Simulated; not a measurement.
# RbBiS2: ab initio molecular dynamics

Computed with an electronic-structure code (DFT PBE, scalar-relativistic, plane waves, PAW, unless a step's input says otherwise).

### 1 The system as given

The structure is trigonal, space group R-3m (No. 166). Conventional cell: a = 4.155 Å, b = 4.155 Å, c = 23.142 Å, α = 90.00°, β = 90.00°, γ = 120.00°. Rb (site symmetry -3m) is surrounded by 6 S at 3.33 Å. Around Bi (site symmetry -3m) lie 6 S at 2.86 Å. Around S (site symmetry 3m) lie 3 Bi at 2.86 Å and 3 Rb at 3.33 Å.

As a file:

```
Rb Bi S
1.0
    -8.31098    0.00000    0.00000
    -4.15549   -7.19752    0.00000
    -4.15549   -2.39917    7.71385
Rb Bi S
4 4 8
Direct
  0.00000 0.00000 0.50000
  0.50000 0.00000 0.50000
  0.00000 0.50000 0.50000
  0.50000 0.50000 0.50000
  0.50000 0.50000 0.00000
  0.00000 0.50000 0.00000
  0.50000 0.00000 0.00000
  0.00000 0.00000 0.00000
  0.76615 0.76615 0.20155
  0.26615 0.76615 0.20155
  0.76615 0.26615 0.20155
  0.26615 0.26615 0.20155
  0.23385 0.23385 0.79845
  0.73385 0.23385 0.79845
  0.23385 0.73385 0.79845
  0.73385 0.73385 0.79845
```

It goes back to a database entry, which need not be the stable form.

No relaxation comes first: the listed cell is the starting point.

### 2 The perfect supercell on the trajectory's mesh

input.yaml reads:

```yaml
crystal:
  lattice:
    - [-8.3109849987, 0.0, 0.0]
    - [-4.1554924993, -7.1975241393, 0.0]
    - [-4.1554924993, -2.3991747131, 7.7138507883]
  atoms:
    - { symbol: Rb, position: [0.0, 0.0, 0.5] }
    - { symbol: Rb, position: [0.5, 0.0, 0.5] }
    - { symbol: Rb, position: [0.0, 0.5, 0.5] }
    - { symbol: Rb, position: [0.5, 0.5, 0.5] }
    - { symbol: Bi, position: [0.5, 0.5, 0.0] }
    - { symbol: Bi, position: [0.0, 0.5, 0.0] }
    - { symbol: Bi, position: [0.5, 0.0, 0.0] }
    - { symbol: Bi, position: [0.0, 0.0, 0.0] }
    - { symbol: S, position: [0.76615036, 0.76615036, 0.20154892] }
    - { symbol: S, position: [0.26615036, 0.76615036, 0.20154892] }
    - { symbol: S, position: [0.76615036, 0.26615036, 0.20154892] }
    - { symbol: S, position: [0.26615036, 0.26615036, 0.20154892] }
    - { symbol: S, position: [0.23384964, 0.23384964, 0.79845108] }
    - { symbol: S, position: [0.73384964, 0.23384964, 0.79845108] }
    - { symbol: S, position: [0.23384964, 0.73384964, 0.79845108] }
    - { symbol: S, position: [0.73384964, 0.73384964, 0.79845108] }
  symmetry: { detect: false }
basis:
  ecutwfc: 420
kpoints:
  mp_grid: { grid: [2, 2, 2], shift: [0.5, 0.5, 0.5] }
hamiltonian:
  xc: pbe
scf:
  occupations: { method: gaussian, width: 0.1 }
output:
  forces: true
  stress: true
  eigenvalues: true
```

Launch:

```sh
$ dft run input.yaml --threads 4 --pin off --max-ram 5120MiB --backend cpu --events-out ev --progress --plain --runs-dir out
```

Q: Estimate wall time and peak memory on 4 threads of Arm Neoverse V2, shared host.

About 3.4 s, with a peak of 1 GiB.
